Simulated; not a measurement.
Level of theory: DFT PBE, scalar-relativistic, plane waves, PAW. All cells share a 420 eV cutoff and Γ-centred k meshes spaced at most about 0.3 Å⁻¹ (about 0.25 or finer for metals, 2π included). No spin polarisation.

These are static total energies at zero pressure.

Two forms of Cu4Sn were relaxed alike.

A.

```xyz
10
Lattice="2.9381 0.0000 0.0000 -1.4691 2.5445 0.0000 0.0000 0.0000 20.2997" Properties=species:S:1:pos:R:3 pbc="T T T"
Cu    0.0000    1.6963   17.4961
Cu    0.0000    1.6963    0.9356
Cu    0.0000    1.6963    9.2142
Cu    0.0000    1.6963   12.9534
Cu    1.4691    0.8482   19.3641
Cu    1.4691    0.8482    2.8036
Cu    1.4691    0.8482    7.3462
Cu    1.4691    0.8482   11.0854
Sn    0.0000    1.6963    5.0749
Sn    1.4691    0.8482   15.2247
```

B.

```xyz
5
Lattice="4.8093 0.0000 0.0000 0.0000 4.8093 0.0000 0.0000 0.0000 4.8093" Properties=species:S:1:pos:R:3 pbc="T T T"
Cu    0.0000    2.4046    2.4046
Cu    2.4046    2.4046    0.0000
Cu    2.4046    0.0000    2.4046
Cu    0.0000    0.0000    0.0000
Sn    2.4046    2.4046    2.4046
```

Task: Which is lower in energy, and by how much?

Result: A is lower, by 0.72 eV/atom. A has Cu and Sn ordered on hcp sites, space group P6_3/mmc (No. 194), 15.2 Å³/atom and no gap on its mesh; B has space group Pm-3m (No. 221), 22.2 Å³/atom and no gap. Counting all near atoms (those within 1.25 times the shortest distance at each site; a plus sign parts nearer from farther groups; a slash parts the counts of unlike sites), A has Cu 3+9/6+6, Sn 12 and B has Cu 2/12+8, Sn 6. The denser one is the lower, and pressure would at first widen the difference. Even the lower one lies +0.29 eV/atom against the reference forms of the elements (uncorrected), so neither is stable at this level. Both come from invented guesses. The lowest form computed isn't among them: it has Cu and Sn ordered on fcc sites, space group I4/m (No. 87), 14.0 Å³/atom and lies 258 meV/atom below the best shown.

Cells relaxed within their symmetry can be saddle points. Some types were kept out of the candidates beforehand, so the set may lack a known form.
